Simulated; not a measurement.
input.yaml

```yaml
crystal:
  lattice:
    - [4.3488458376, 0.0, 0.0]
    - [-2.1744229188, 3.7662109725, 0.0]
    - [0.0, 0.0, 34.5466666624]
  atoms:
    - { symbol: Si, position: [0.3333333333, 0.6666666667, 0.4738279286] }
    - { symbol: Sn, position: [0.6666666667, 0.3333333333, 0.4521448871] }
    - { symbol: Cl, position: [0.3333333333, 0.6666666667, 0.5343654034] }
    - { symbol: Cl, position: [0.6666666667, 0.3333333333, 0.3841233789] }
  periodic: [true, true, false]
basis:
  ecutwfc: 420
kpoints:
  mp_grid: { grid: [9, 9, 1] }
  band_path:
    path:
      - [0, 0, 0]
      - [0.5, 0, 0]
      - [0.333333333333, 0.333333333333, 0]
      - [0, 0, 0]
    npoints: 8
hamiltonian:
  xc: pbe
  dispersion: d3bj
scf:
  occupations: { method: gaussian, width: 0.02 }
output:
  forces: true
  stress: true
  eigenvalues: true
efield:
  axis: 3
  amplitude: 0.2
```

It can be run as
```bash
dft run input.yaml --threads 1 --pin off --backend cpu --events-out ev --progress --plain --runs-dir out  # memory cap (--max-ram) not shown
```

Level of theory: DFT PBE+D3(BJ), scalar-relativistic, plane waves, PAW.

From the run's log, abridged (final results; tables in files aren't shown):

```
SCF 1 converged in 10 iterations: F = -8821.890325 eV  dr2 = 1.46e-8
efield: sawtooth ramp at fractional position 0.7382 (kept from the solve that this one continues, or follows in the run), width 0.4421; the density the first Hamiltonian is built on has a dipole p = 0.197 e·Å; `efield.dipole_correction` is off, so that where the cell repeats along the axis the dipole's images put a field D = 6.29e-2 V/Å through it; the planar-averaged density in the ramp window peaks in size at 3.4e-7 e/Å³
SCF converged after 10 iterations
Free energy (F): -8821.890325 eV
Harris-Foulkes:  -8821.890325 eV  (|F-HF|=5.34e-9)
Internal energy: -8821.890325 eV  (E = F + TS)
E sigma→0 (E₀):  -8821.890325 eV
Fermi energy:    -5.708303 eV
Dipole field:    D = 0.062925 V/Å  (p = 0.196764 e·Å, saw-weighted)
Work function:   not extracted (applied field tilts the vacuum); planar V_es + V_field profile in the machine report
Levels:          The Fermi level and band energies are counted from a zero that moves with the ramp; work functions are not
--- Per-component energies (eV) ---
  E_band       = -533.908315
  E_kinetic    = 547.674961
  E_local      = -39104.918543  (includes V_loc(G=0)·N_el)
  E_nonlocal   = 51.110525
  E_hartree    = 19355.948209
  E_xc         = -649.578792
  E_vxc        = -383.732763  (∫ρ·V_xc dr)
  E_paw        = -5970.134470  (= ΣΔE_a)
  E_vpaw       = -355.620567  (= ΣTr[D̂ρ^β])
  E_aug_tail   = 0.000187  (compensation charges beyond the density's cutoff)
  E_efield     = -0.039353  (sawtooth field / dipole correction)
  E_vefield    = -0.323042  (∫n·V_field dr)
  E_ewald      = 16948.651560
  E_disp       = -0.604609  (pairwise vdW)
  E_smearing   =  0.000000  (= −TS)
--- Forces (eV/Å), atoms counted from 1 ---
  atom   1  Si     0.00000000     0.00000000     0.07727984
  atom   2  Sn     0.00000000     0.00000000     0.08884620
  atom   3  Cl     0.00000000     0.00000000    -0.08644102
  atom   4  Cl     0.00000000     0.00000000    -0.07964192
--- 2D stress c σ (N/m, compression-positive) ---
        0.033959       0.000000       0.000000
        0.000000       0.033959       0.000000
        0.000000       0.000000       0.000000
  P = ½ c Tr σ = 0.0340 N/m
--- Band table (eV; the first three rows and the last of 12) ---
  k-point 0: bands = ["-27.3548", "-27.2325", "-27.2325", "-27.1973", "-27.1973", "-21.7769", "-20.5851", "-15.6400", "-11.7257", "-9.4996", "-9.1545", "-9.1545", "-8.0684", "-8.0684", "-6.0702", "-6.0702", "-5.3468", "-4.1348", "-2.6699", "-2.6699"]
  k-point 1: bands = ["-27.3537", "-27.2334", "-27.2322", "-27.1975", "-27.1959", "-21.7672", "-20.5751", "-15.5417", "-11.7491", "-9.5441", "-9.2879", "-9.1918", "-8.2073", "-8.0982", "-6.9686", "-6.2381", "-4.5399", "-3.9590", "-2.6536", "-2.2805"]
  k-point 2: bands = ["-27.3511", "-27.2357", "-27.2317", "-27.1981", "-27.1921", "-21.7424", "-20.5497", "-15.2519", "-11.8744", "-9.7829", "-9.5834", "-9.2874", "-8.5142", "-8.1732", "-7.7568", "-6.5583", "-4.1828", "-3.7758", "-1.8515", "-1.3519"]
  k-point 11: bands = ["-27.3444", "-27.2394", "-27.2330", "-27.1938", "-27.1885", "-21.6826", "-20.4878", "-13.6716", "-13.2922", "-10.2117", "-10.1850", "-9.8954", "-8.8328", "-8.6485", "-8.2562", "-7.7320", "-2.5714", "-2.3610", "-1.2450", "-0.9548"]
```

Self-consistency was reached.

The PBE+D3(BJ) single point behind this (4 atoms in its input) took 25 s on one thread (processor not recorded). The program was a development build.
